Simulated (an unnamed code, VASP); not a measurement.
Two plane-wave programs on ZrS2

```
Zr S
1.0
     1.94651    1.06201    5.98935
    -1.94651    1.06201    5.98935
     0.00000   -2.12402    5.98935
Zr S
1 2
Cartesian
  0.0000 0.0000 0.0000
  0.0000 0.0235 4.5980
  0.0000 -0.0235 13.3701
```

Change from the starting cell: uniaxial_x strain +5.8%.

Alike in both runs: task single point; functional PBE; k mesh 8 × 8 × 8; occupations fermi-dirac, width 0.02 eV; no spin polarisation.

```csv
,VASP,unnamed code
version,VASP 6.6.1,unnamed code
potentials or method,"VASP PAW PBE potentials, release 64 (Zr_sv, S)","plane waves, PAW"
plane-wave cutoff (eV),520,420
valence electrons in the cell,24,24
```

```tsv
	VASP	unnamed code	unnamed code less VASP
gap on the k mesh at the Fermi level (eV)	0.94	0.94	+0.001
pressure (GPa)	-1.6	-1.6	+0.03
largest component of the traceless stress (GPa)	3.88	3.86	-0.017
rms of the force components (eV/Å)	0.012	0.008	-0.0032
```

Atom by atom the forces differ by 0.003 eV/Å (rms over components).

A k mesh can miss the band edges.

Time and hardware:

|  | VASP | unnamed code |
| --- | --- | --- |
| wall time | not given | 3 s |
| run on | 1 core | 4 threads |
| processor | Intel Xeon 6975P-C (Granite Rapids) | Arm Neoverse V1 |
| launch command | `mpirun -np 1 vasp_std > vasp.out` | `dft run input.yaml --threads 4 --pin off --max-ram 3686MiB --backend cpu --events-out ev --progress --plain --runs-dir out` |

Each run was timed once on a host shared with other jobs, which can slow it. A run may also have computed things that aren't shown. The unnamed code was a development build.
